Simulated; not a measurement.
All numbers below come from DFT PBE, scalar-relativistic, plane waves, PAW. The screen uses 420 eV, coarse Γ-centred meshes (up to 0.6 Å⁻¹ on the start cell), Gaussian smearing of 0.15 eV, tolerances of 0.08 eV/Å and 0.8 GPa and 16 steps at most, with the symmetry of each start kept. No spin polarisation. Energies are free energies per atom, good to about 0.1 eV/atom between metallic cells, end volumes are rough, and groups of ends are read at 0.1 Å.

Two unrelaxed guesses for Cd₄Sb₂O:

A.

```yaml
crystal:
  lattice:
    - [6.38604, 0.00000, 0.00000]
    - [0.00000, 6.38604, 0.00000]
    - [0.00000, 0.00000, 4.76952]
  atoms:
    - { symbol: Cd, position: [0.17781, 0.50000, 0.38513] }
    - { symbol: Cd, position: [0.82219, 0.50000, 0.38513] }
    - { symbol: Cd, position: [0.50000, 0.17781, 0.38513] }
    - { symbol: Cd, position: [0.50000, 0.82219, 0.38513] }
    - { symbol: Sb, position: [0.50000, 0.00000, 0.90873] }
    - { symbol: Sb, position: [0.00000, 0.50000, 0.90873] }
    - { symbol: O, position: [0.50000, 0.50000, 0.63806] }
```

B.

```yaml
crystal:
  lattice:
    - [3.22847, 1.86396, 5.05122]
    - [-3.22847, 1.86396, 5.05122]
    - [0.00000, -3.72791, 5.05122]
  atoms:
    - { symbol: Cd, position: [0.70753, 0.70753, 0.70753] }
    - { symbol: Cd, position: [0.67176, 0.09262, 0.67176] }
    - { symbol: Cd, position: [0.67176, 0.67176, 0.09262] }
    - { symbol: Cd, position: [0.09262, 0.67176, 0.67176] }
    - { symbol: Sb, position: [0.17688, 0.17688, 0.17688] }
    - { symbol: Sb, position: [0.01783, 0.01783, 0.01783] }
    - { symbol: O, position: [0.62327, 0.62327, 0.62327] }
```

Task: Does the order of the two change on relaxation?

Result: As given, A is lower by 2.71 eV/atom. Relaxed, B is lower by 0.23 eV/atom, so the order turns round. A goes from P4mm at 27.8 Å³/atom to P4/mmm at 39.6 Å³/atom and gains 0.68 eV/atom. B goes from R3m at 26.1 Å³/atom to R3m at 28.4 Å³/atom and gains 3.61 eV/atom. The closest pair in A goes from Cd–Cd at 2.27 Å to Cd–O at 2.22 Å. The closest pair in B goes from Cd–O at 1.28 Å to Cd–O at 2.13 Å. At the end: counting Cd or Sb atoms around O (for each partner element, those within 1.25 times its shortest distance or 1.15 times the sum of covalent radii, where it is the nearest in units of that sum or under 1.3), A and B both have O 4. B holds Sb–Sb pairs (shortest 2.88 Å); in A the shortest Sb–Sb distance is 5.14 Å. The lowest end among all the guesses of this search lies 0.18 eV/atom under the better of the two.

Spin–orbit coupling, which can matter for Sb, is left out.

Time and hardware: of two of the runs behind this (PBE cell relaxation; inputs of 7 atoms), the shorter took 58 s of wall time and the longer 95 s, on one thread of Arm Neoverse V2. Launch command: `dft run input.yaml --threads 1 --pin off --max-ram 2560MiB --backend cpu --events-out ev --progress --plain --runs-dir out`. The hosts were shared, and the program was a development build.
